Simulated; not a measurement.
The calculation used DFT PBE, scalar-relativistic, plane waves, PAW. Several structures of Ba2SrP2 from a search were relaxed, and the powder pattern of one of them was computed from 10° to 70° in 2θ (λ = 1.5406 Å).

Cu Kα1 powder pattern (kinematic, no thermal factors).
```tsv
2θ (°)	relative intensity
12.95	2
14.11	2
21.87	54
23.90	90
25.27	36
26.07	8
26.24	100
28.44	18
28.49	69
29.05	19
33.12	19
33.21	12
33.62	19
33.75	27
35.06	6
36.12	14
36.62	8
37.48	5
38.29	36
38.40	56
39.55	4
42.55	10
43.24	9
44.28	37
44.46	2
45.12	23
45.74	3
46.02	2
46.63	3
46.88	7
46.98	1
47.51	36
48.93	2
49.75	6
49.81	4
50.74	1
51.82	14
51.88	14
52.23	1
53.59	13
53.62	10
55.86	2
56.31	3
56.96	4
57.07	6
57.89	15
58.36	16
58.85	4
58.88	16
58.97	2
60.09	17
60.17	1
60.22	4
60.31	1
61.61	9
62.00	9
63.34	9
63.75	2
64.85	5
65.74	2
65.91	2
67.10	7
67.14	2
68.05	2
68.21	2
69.27	2
69.38	3
69.51	3
69.72	13
69.77	4
```

**Question.** Which structure gives it?
A.

Space group Ibam (No. 72). a = 8.145 Å, b = 12.544 Å, c = 7.044 Å, α = 90.00°, β = 90.00°, γ = 90.00°
| atom | site | symmetry | x | y | z |
| --- | --- | --- | --- | --- | --- |
| Ba | 8j | ..m | 0.6335 | 0.8532 | 0.5000 |
| Sr | 4a | 222 | 0.0000 | 0.0000 | 0.2500 |
| P | 8j | ..m | 0.2469 | 0.8890 | 0.5000 |

B.

Space group P6_3/mmc (No. 194). a = 5.115 Å, b = 5.115 Å, c = 18.316 Å, α = 90.00°, β = 90.00°, γ = 120.00°
```json
{"atom": "Ba", "site": "4f", "symmetry": "3m.", "x": "0.3333", "y": "0.6667", "z": "0.0786"}
{"atom": "Sr", "site": "2b", "symmetry": "-6m2", "x": "0.0000", "y": "0.0000", "z": "0.2500"}
{"atom": "P", "site": "2a", "symmetry": "-3m.", "x": "0.0000", "y": "0.0000", "z": "0.0000"}
{"atom": "P", "site": "2c", "symmetry": "-6m2", "x": "0.3333", "y": "0.6667", "z": "0.2500"}
```

C.

Space group P-4m2 (No. 115). a = 4.538 Å, b = 4.538 Å, c = 8.462 Å, α = 90.00°, β = 90.00°, γ = 90.00°
| atom | site | symmetry | x | y | z |
| --- | --- | --- | --- | --- | --- |
| Ba | 2g | 2mm. | 0.5000 | 0.0000 | 0.6463 |
| Sr | 1a | -4m2 | 0.0000 | 0.0000 | 0.0000 |
| P | 2g | 2mm. | 0.5000 | 0.0000 | 0.2543 |

D.

Space group P-3m1 (No. 164). a = 5.323 Å, b = 5.323 Å, c = 7.005 Å, α = 90.00°, β = 90.00°, γ = 120.00°
| atom | site | symmetry | x | y | z |
| --- | --- | --- | --- | --- | --- |
| Ba | 2d | 3m. | 0.3333 | 0.6667 | 0.6943 |
| Sr | 1a | -3m. | 0.0000 | 0.0000 | 0.0000 |
| P | 2d | 3m. | 0.6667 | 0.3333 | 0.7939 |

**Answer.** A. Its strongest line, at 2θ = 26.24°, has d = λ/(2 sin θ) = 3.394 Å and is the (2 1 1) reflection of the conventional Ibam cell with a = 8.145 Å, b = 12.544 Å, c = 7.044 Å. The others have their strongest lines at 23.1° (P-3m1); 24.8° (P6_3/mmc); 28.8° (P-4m2). In energy it is the lowest of those shown.

These are computed cells and needn't be stable.

Timing: 4 of the runs behind this (PBE cell relaxation; inputs of 5 to 10 atoms) took 20 s to 1.8 min of wall time each, on one thread of AMD EPYC 9R45 (Zen 5). Launch command: `dft run input.yaml --threads 1 --pin off --max-ram 2560MiB --backend cpu --events-out ev --progress --plain --runs-dir out`. The hosts were shared with other jobs. The program was a development build.
